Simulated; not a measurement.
Structure relaxation of CaCl3

These are results of an electronic-structure code, DFT PBE, scalar-relativistic, plane waves, PAW, not measurements. Cutoff 420 eV, Γ-centred k mesh, Gaussian smearing, no spin polarisation in the final step.

CaCl3 was placed on the A15 structure type (Pm-3n, No. 223), with Ca in place of Si, Cl in place of Cr, at a guessed volume.

```xyz
8
Lattice="6.0324 0.0000 0.0000 0.0000 6.0324 0.0000 0.0000 0.0000 6.0324" Properties=species:S:1:pos:R:3 pbc="T T T"
Ca    0.0000    0.0000    0.0000
Ca    3.0162    3.0162    3.0162
Cl    0.0000    3.0162    1.5081
Cl    0.0000    3.0162    4.5243
Cl    1.5081    0.0000    3.0162
Cl    4.5243    0.0000    3.0162
Cl    3.0162    4.5243    0.0000
Cl    3.0162    1.5081    0.0000
```

Cell and atoms relax at zero pressure; the relaxation can't lower the symmetry of the start. After a coarse first stage the cell is made exact in the group found at 0.06 Å.

The zero of energy is the elements' standard structures at the same level (Cl₂ as a molecule); no fitted shifts are applied.

Problem. What does it relax into?

Solution. It keeps Pm-3n (No. 223). The result has the A15 structure. Conventional cell: a = 5.586 Å. Around Ca lie 12 Cl at 3.12 Å; around Cl lie 2 Cl at 2.79 Å, 4 Ca at 3.12 Å and 8 Cl at 3.42 Å.

```cif
data_structure
_symmetry_space_group_name_H-M 'Pm-3n'
_symmetry_Int_Tables_number 223
_cell_length_a 5.5862
_cell_length_b 5.5862
_cell_length_c 5.5862
_cell_angle_alpha 90.000
_cell_angle_beta 90.000
_cell_angle_gamma 90.000
_cell_volume 174.32
loop_
_atom_site_label
_atom_site_type_symbol
_atom_site_symmetry_multiplicity
_atom_site_Wyckoff_symbol
_atom_site_fract_x
_atom_site_fract_y
_atom_site_fract_z
_atom_site_occupancy
Ca1 Ca 2 a 0.00000 0.00000 0.00000 1
Cl1 Cl 6 c 0.00000 0.50000 0.25000 1
```

Problem. What are its volume, energy, density and gap?

Solution. The volume per atom is 21.79 Å³, the density is 2.79 g/cm³ and the energy over the elements is -1.56 eV/atom. The gap on the 8×8×8 mesh is 0 eV (a metal).

The final run used a 8×8×8 mesh on its 8-atom cell and 0.10 eV smearing. The k mesh leaves about 4 meV/atom of noise in metals. A structure relaxed within its symmetry needn't be a true minimum.

Cost: 3 runs of about 1.1 core-minutes in all, on Arm Neoverse V2 (shared hosts).